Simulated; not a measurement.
The calculation used DFT PBE, scalar-relativistic, plane waves, PAW. All cells share a 420 eV cutoff and Γ-centred k meshes spaced at most about 0.3 Å⁻¹ (about 0.25 or finer for metals, 2π included). No spin polarisation.

The zero of energy is the elements' standard structures at the same level; no fitted shifts are applied.

Temperature and zero-point effects are left out. Only the structures computed here compete, so a lower one can exist. These runs have no spin–orbit coupling, which can matter for Sb. The zero gap may come from the functional, which often closes small gaps.

A search for AlIn₂Sb₃ gave 10 distinct relaxed structures. Coordination counts Sb atoms around Al and In (those within 1.25 times the shortest such distance or 1.15 times the sum of covalent radii, 1.27 where that leaves under three; the shortest distance is added where it exceeds 1.18 times the sum of covalent radii). Cells relaxed within their symmetry can be saddle points.

Question: What is the best candidate for AlIn₂Sb₃?

Answer: The one with Al and In ordered on zinc blende sites, space group I-4m2 (No. 119), reached from: Al and In ordered on zinc blende sites. It has a = 4.588 Å, c = 19.519 Å, 34.2 Å³/atom, no gap on the mesh. Al is surrounded by 4 Sb at 2.73 Å; In has 4 Sb at 2.85–2.86 Å; Sb on a site of symmetry 2mm has 2 Al at 2.73 Å and 2 In at 2.86 Å; Sb on a site of symmetry -4m2 has 4 In at 2.85 Å. Its energy over the elements is −0.13 eV/atom. It lies below the elements, which doesn't yet make it stable against other compounds or structures. An observed structure of this formula, if there is one, may be missing.

Space group I-4m2 (No. 119). a = 4.588 Å, b = 4.588 Å, c = 19.519 Å, α = 90.00°, β = 90.00°, γ = 90.00°
```
atom  site  symmetry       x       y       z
  Al    2b      -4m2  0.5000  0.5000  0.0000
  In    4e      2mm.  0.5000  0.5000  0.3368
  Sb    4f      2mm.  0.0000  0.5000  0.0757
  Sb    2d      -4m2  0.5000  0.0000  0.2500
```

Question: How much higher is the P3m1 structure with 34.3 Å³/atom and coordination Al 4, In 4 (reached from: Al and In ordered on wurtzite sites)?

Answer: 16 meV/atom. It has no gap on its mesh.

Question: How much higher is the P-6m2 structure with 26.6 Å³/atom and coordination Al 5 from 3.1 Å, In 9 from 3.5 Å (reached from: Ce2CuGe3 type (P-6m2))?

Answer: 243 meV/atom. It has no gap on its mesh.
